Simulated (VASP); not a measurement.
## BP: single point with PBE+D3(BJ)

Slab: BP, a slab with vacuum.

```
B P
1.0
     6.41197    0.00000    0.00000
    -3.20598    5.55293    0.00000
     0.00000    0.00000   15.50000
B P
4 4
Direct
  0.16667 0.33333 0.25806
  0.16667 0.83333 0.25806
  0.66667 0.33333 0.25806
  0.66667 0.83333 0.25806
  0.33333 0.16667 0.25806
  0.33333 0.66667 0.25806
  0.83333 0.16667 0.25806
  0.83333 0.66667 0.25806
```

The cell was built by a generator and needn't be a form met in nature.

The cell isn't the ideal one: the clean substrate in the cell of the map.

```yaml
Program: VASP 6.6.1
Task: single point
Functional: PBE
Dispersion: D3(BJ)
Potentials_or_basis: VASP PAW PBE potentials, release 64 (B, P)
Cutoff: 520 eV
k_mesh: 6 × 6 × 1
Occupations: gaussian, width 0.05 eV
Spin: no spin polarisation
Dipole_correction: yes
Further_INCAR_settings: ALGO = Fast; EDIFF = 1e-06; NBANDS = 26
```

```json
{"Band gap on the k mesh": "0.90 eV", "Dispersion energy per atom": "-0.129 eV"}
```

Levels at points of the mesh, in eV from the valence-band top:
```
           k point  band 14  band 15  band 16  band 17  band 18  band 19
(0.00, 0.00, 0.00)    -1.06    -1.06    -1.06     1.47     1.47     1.47
(0.50, 0.00, 0.00)    -2.84    -1.28    -1.28     2.26     2.26     3.57
```

It took 5.4 min on 1 thread of AMD EPYC 7571 (shared host), peak memory 0.57 GiB.
